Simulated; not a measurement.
SnSe: relaxation

Input:

```yaml
crystal:
  lattice:
    - [0.0, 2.84328, 2.84328]
    - [2.84328, 0.0, 2.84328]
    - [2.84328, 2.84328, 0.0]
  atoms:
    - { symbol: Sn, position: [0.0, 0.0, 0.0] }
    - { symbol: Se, position: [0.5, 0.5, 0.5] }
  symmetry: { tolerance: 0.0003 }
kpoints:
  mp_grid: { grid: [9, 9, 9], shift: [0, 0, 0] }
magnetization:
  noncollinear: true
  spin_orbit: true
scf:
  occupations: { method: fermi_dirac }
  lower_state_search: "off"
hamiltonian:
  pseudopotentials: { kind: paw_fr }
  xc: pbe
basis:
  ecutwfc: 420
  fft_grid_basis: typed
relax:
  max_steps: 80
  cell: { p_target: 20.0 }
output:
  forces: true
  stress: true
  eigenvalues: true
  bader: true
  populations: true
  elf: true
  write_potential: true
  volumetric_format: npy
  dos:
    e_range: [-12, 8]
    de: 0.05
    projected: { site_lists: { Se: [Se], Sn: [Sn] } }
    method: { smearing: { sigma: 0.1, scheme: gaussian } }
checkpoint:
  read: saved_state
```

The command:

```bash
dft run input.yaml --threads 2 --pin off --max-ram 3584MiB --backend cpu --events-out ev --progress --plain --runs-dir out
```

Origin of the cell: a known structure type with other elements, at an estimated volume, so it need not be a known compound.

The smearing width isn't typed, so it takes its default of 0.1 eV.

The saved state is a converged single point of the same cell.

Output (shortened):

```
SCF iter   1: F=—  HF=-11496.110095 eV  Δρ=1.56e-3  dr2=2.26e-4  dr2_m=0.00e0 (ungated)  |M|=0.00e0 ∫|m|=0.00e0 μB
SCF iter   2: F=—  HF=-11496.110401 eV  Δρ=1.09e-3  dr2=1.06e-4  dr2_m=0.00e0 (ungated)  |M|=0.00e0 ∫|m|=0.00e0 μB
SCF iter   3: F=—  HF=-11496.110719 eV  Δρ=7.43e-5  dr2=3.58e-6  dr2_m=0.00e0 (ungated)  |M|=0.00e0 ∫|m|=0.00e0 μB
SCF iter   4: F=—  HF=-11496.110718 eV  Δρ=1.83e-5  dr2=7.87e-8  dr2_m=0.00e0 (ungated)  |M|=0.00e0 ∫|m|=0.00e0 μB
SCF iter   5: F=-11496.110718 eV  HF=-11496.110718 eV  Δρ=6.23e-6  dr2=7.41e-9  dr2_m=0.00e0 (ungated)  |M|=0.00e0 ∫|m|=0.00e0 μB
relax step   1: F+E_penalty+E_count = -11496.110718 eV  Δ(F+E_penalty+E_count) = +0.000e0 eV  max|allowed force component| = 0.0 eV/Å  Δτ_max = 0.0000 Å  P = +13.694 GPa  Ω = 45.972 Å³  (5 SC […]
relax step   2: F+E_penalty+E_count = -11495.208938 eV  Δ(F+E_penalty+E_count) = +9.018e-1 eV  max|allowed force component| = 0.0 eV/Å  Δτ_max = 0.0000 Å  P = +33.875 GPa  Ω = 39.571 Å³  ener […]
relax step   3: F+E_penalty+E_count = -11495.886085 eV  Δ(F+E_penalty+E_count) = +2.246e-1 eV  max|allowed force component| = 0.0 eV/Å  Δτ_max = 0.0000 Å  P = +19.141 GPa  Ω = 43.760 Å³  ener […]
relax step   4: F+E_penalty+E_count = -11495.845845 eV  Δ(F+E_penalty+E_count) = +4.024e-2 eV  max|allowed force component| = 0.0 eV/Å  Δτ_max = 0.0000 Å  P = +20.068 GPa  Ω = 43.431 Å³  ener […]
relax step   5: F+E_penalty+E_count = -11495.848736 eV  Δ(F+E_penalty+E_count) = -2.891e-3 eV  max|allowed force component| = 0.0 eV/Å  Δτ_max = 0.0000 Å  P = +20.002 GPa  Ω = 43.454 Å³  ener […]
relax step   6: F+E_penalty+E_count = -11495.848100 eV  Δ(F+E_penalty+E_count) = +6.358e-4 eV  max|allowed force component| = 0.0 eV/Å  Δτ_max = 0.0000 Å  P = +20.007 GPa  Ω = 43.454 Å³  stress off target by 6.96e-3 GPa […]
SCF 6 converged in 6 iterations: F = -11495.848100 eV  dr2 = 1.40e-11
basis re-selected at this cell: Δ(F+E_penalty+E_count) = +6.358e-4 eV, ΔP = +0.005 GPa vs the last step (what re-selecting the basis moved, of the pressure what is left beyond the Pulay corre […]
SCF converged after 6 iterations
Magnetization: |M| = 0.0000 μB,  M = (+0.0000, +0.0000, +0.0000) μB
Absolute magnetization: 0.0000 μB (∫|m|)
  site 0: m = (+0.0000, +0.0000, +0.0000) μB, |m| = 0.0000 μB  (R = 1.15 Å)
  site 1: m = (+0.0000, +0.0000, +0.0000) μB, |m| = 0.0000 μB  (R = 1.15 Å)
Free energy (F): -11495.848100 eV
Harris-Foulkes:  -11495.848100 eV  (|F-HF|=1.46e-11)
Internal energy: -11495.839615 eV  (E = F + TS)
E sigma→0 (E₀):  -11495.843858 eV
Entropy (-TS):   -0.008485 eV (-4.243 meV/atom)
Fermi energy:    13.204493 eV
--- Per-component energies (eV) ---
  E_band       = -381.373450
  E_kinetic    = 310.682670
  E_local      = -2940.892351  (includes V_loc(G=0)·N_el)
  E_nonlocal   = -627.579683
  E_hartree    = 1603.729219
  E_xc         = -490.968470
  E_vxc        = -199.223121  (∫ρ·V_xc dr)
  E_paw        = -6047.412120  (= ΣΔE_a)
  E_vpaw       = -131.818932  (= ΣTr[D̂ρ^β])
  E_aug_tail   = -0.000621  (compensation charges beyond the density's cutoff)
  E_ewald      = -3303.398258
  E_smearing   = -0.008485  (= −TS)
  Σ components = -11495.848100   (vs F -11495.848100, Δ=0.00e0)
--- Forces (eV/Å), atoms counted from 1 ---
  atom   1  Sn     0.000000    -0.000000    -0.000000
  atom   2  Se     0.000000    -0.000000    -0.000000
  max |Σ_I F_I| component: 0.0 eV/Å
--- Stress (GPa, compression-positive) ---
       20.006962      -0.000000      -0.000000
       -0.000000      20.006962      -0.000000
       -0.000000      -0.000000      20.006962
  P = ⅓ Tr σ = 20.0070 GPa (200.070 kbar)
--- Relaxed structure (5 steps of the walk, 4 accepted, 1 SCFs on fresh bases) ---
  F+E_penalty+E_count = -11495.848100 eV   max|allowed force component| = 0.0 eV/Å   (the final SCF, on the basis selected at the relaxed cell)
  cell:  # Å, volume = 43.4537 Å³
    - [0.0, 2.790394, 2.790394]
    - [2.790394, 0.0, 2.790394]
    - [2.790394, 2.790394, 0.0]
  atoms:
    - { symbol: Sn, position: [0.0, 0.0, 0.0] }
    - { symbol: Se, position: [0.5, 0.5, 0.5] }
--- Löwdin populations: 2 sites ---
  site symbol       q [e]
     0     Sn     13.7411
     1     Se     16.1762
  spilling = 0.002757 (of n_electrons = 30.000000)
--- Bader charges: 2 sites ---
  site symbol  charge [e]  shift [e]  m_x [muB]  m_y [muB]  m_z [muB]
     0     Sn      0.8244     0.0002     0.0000     0.0000     0.0000
     1     Se     -0.8244     0.0002     0.0000     0.0000     0.0000
  estimated error of the sums over rays = 2.9e-4 e
```

The starting structure.

Space group Fm-3m (No. 225); the run's cell has a = 4.021 Å, b = 4.021 Å, c = 4.021 Å, α = 60.00°, β = 60.00°, γ = 60.00°. Shortest distances: Se–Sn 2.84 Å.

After:

Space group Fm-3m (No. 225); the run's cell has a = 3.946 Å, b = 3.946 Å, c = 3.946 Å, α = 60.00°, β = 60.00°, γ = 60.00°. Shortest distances: Se–Sn 2.79 Å.

* Enthalpy lowered by: 25.8 meV/atom
* Volume change: -5.48 %
* Final pressure: 20.01 GPa
* Relaxation steps listed: 6

Caveats: the relaxation held the start's symmetry, so the end may be a saddle point.

Time: 52 s of wall time on 2 CPU thread(s) of a shared host, from a saved density.
